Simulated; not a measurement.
Level of theory: DFT PBE, scalar-relativistic, plane waves, PAW. Cutoff 420 eV, Γ-centred meshes of about 0.25 Å⁻¹ or finer for metals and 0.3 Å⁻¹ for insulators (2π included), Gaussian smearing. No spin polarisation.

All energies are static (0 K, no zero-point motion).

Two forms of Zr₂Zn₂N were relaxed alike.

A.

Space group P4mm (No. 99). a = 3.148 Å, b = 3.148 Å, c = 7.972 Å, α = 90.00°, β = 90.00°, γ = 90.00°
```
atom  site  symmetry       x       y       z
  Zr    1a       4mm  0.0000  0.0000  0.9893
  Zr    1b       4mm  0.5000  0.5000  0.2956
  Zn    1b       4mm  0.5000  0.5000  0.7227
  Zn    1a       4mm  0.0000  0.0000  0.5484
   N    1b       4mm  0.5000  0.5000  0.0040
```

B.

Space group R-3m:H (No. 166). a = 3.214 Å, b = 3.214 Å, c = 27.444 Å, α = 90.00°, β = 90.00°, γ = 120.00°
```csv
atom,site,symmetry,x,y,z
Zr,6c,3m,0.6667,0.3333,0.9530
Zn,6c,3m,0.3333,0.6667,0.7969
N,3a,-3m,0.0000,0.0000,0.0000
```

Question: Which would you expect to be lower, and how large is the difference?

Answer: B is lower, by 70 meV/atom. A has space group P4mm (No. 99), 15.8 Å³/atom and no gap on its mesh; B has space group R-3m (No. 166), 16.4 Å³/atom and no gap. Counting Zn or Zr atoms around N (for each partner element, those within 1.25 times its shortest distance or 1.15 times the sum of covalent radii, where it is the nearest in units of that sum or under 1.3; a plus sign parts groups by distance over the sum of covalent radii), A has N 5+1 and B has N 6. The lower one is the more open, so pressure narrows the difference. Both come from trial cells of a structure search, whose lowest cell (P-3m1, 16.4 Å³/atom) lies 75 meV/atom below the lower of the two.

Trial moments fell under 0.15 μB along the way in P4mm and R-3m; another start might hold them. Cells relaxed within their symmetry can be saddle points. Some structure types and database cells were kept out of the candidates from the start, so a known form may be missing.

Wall time of the runs with 5 atoms in the input, where recorded: PBE single point (2 runs), 8.5 to 10 s each; PBE cell relaxation (3 runs), 35 to 78 s each. They ran on one thread of Intel Xeon 6975P-C (Granite Rapids). Launch command: `dft run input.yaml --threads 1 --pin off --max-ram 2560MiB --backend cpu --events-out ev --progress --plain --runs-dir out`. Each time covers all that its run computed. The hosts were shared with other jobs. The program was a development build.
